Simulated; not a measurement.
## ThN (PbO-type structure)

Level of theory: DFT, LDA, scalar-relativistic, no spin polarisation; plane waves to 420 eV with PAW datasets, 8×8×6 k-mesh, Gaussian smearing of 0.05 eV. The datasets are the program's generated set soft_2.

```
Th N
1.0
     4.08666    0.00000    0.00000
     0.00000    4.08666    0.00000
     0.00000    0.00000    5.81857
Th N
2 2
Direct
  0.50000 0.00000 0.18852
  0.00000 0.50000 0.81148
  0.00000 0.00000 0.00000
  0.50000 0.50000 0.00000
```

The start was a prototype's sites filled with these elements. The Crystallography Open Database lists the compound in space group Fm-3m (rock salt), so this is a trial structure.

The cell above was scaled in volume, and shape and atoms were relaxed at each volume within its symmetry. Energies are counted from the cell above.

Cell and atoms are those of this level's equilibrium.

| V (Å³/atom) | ΔE (meV/atom) | P from the stress (GPa) |
| --- | --- | --- |
| 23.322 | 5.98 | 2.02 |
| 23.808 | 1.49 | 0.98 |
| 24.294 | 0.00 | 0.01 |
| 24.780 | 1.19 | -0.86 |
| 25.265 | 4.91 | -1.66 |

Do the energies and the pressures agree? Compare −ΔE/ΔV between neighbouring points (1 meV/Å³ = 0.1602 GPa) with the mean of their pressures.

| interval (Å³/atom) | −ΔE/ΔV (GPa) | mean P (GPa) |
| --- | --- | --- |
| 23.32 to 23.81 | 1.5 | 1.5 |
| 23.81 to 24.29 | 0.5 | 0.5 |
| 24.29 to 24.78 | -0.4 | -0.4 |
| 24.78 to 25.27 | -1.2 | -1.3 |
They differ by 0.04 GPa at most.

What do the two routes give for V0, B0 and B0′?

A third-order Birch–Murnaghan fit of the energies: V0 = 24.31 Å³/atom, B0 = 45 GPa, B0′ = 3.4. A polynomial of P in ln V, with B = −dP/d ln V at P = 0: V0 = 24.30 Å³/atom, B0 = 46 GPa, B0′ = 3.5.

B0·V0 = 44.7 GPa × 24.31 Å³ = 6.79 eV/atom sets the scale: near the minimum ΔE ≈ ½ B0 V0 x², with x = V/V0 − 1, and a pressure of 0.4 GPa squeezes the volume by about 1 %. At the ends of the curve: x = −4.1 % predicts 5.6 meV/atom and the run gives 6.0; x = +3.9 % predicts 5.2 meV/atom and the run gives 4.9. The curve is steeper than the parabola on the compressed side and flatter on the expanded side: the bulk modulus rises with pressure.

Spin–orbit coupling, which matters for such heavy elements, is left out. The run is a metal.

Wall times with 4 atoms in the input, where recorded: LDA single point, 19 s; LDA fixed-volume relaxation (4 runs), 24 to 29 s each. They ran on 4 threads of Arm Neoverse N1. Launch command: `dft run input.yaml --threads 4 --pin off --max-ram 4096MiB --backend cpu --events-out ev --progress --plain --runs-dir out`. The times give a sense of scale, and aren't a controlled comparison. The hosts were shared with other jobs. The program was a development build.
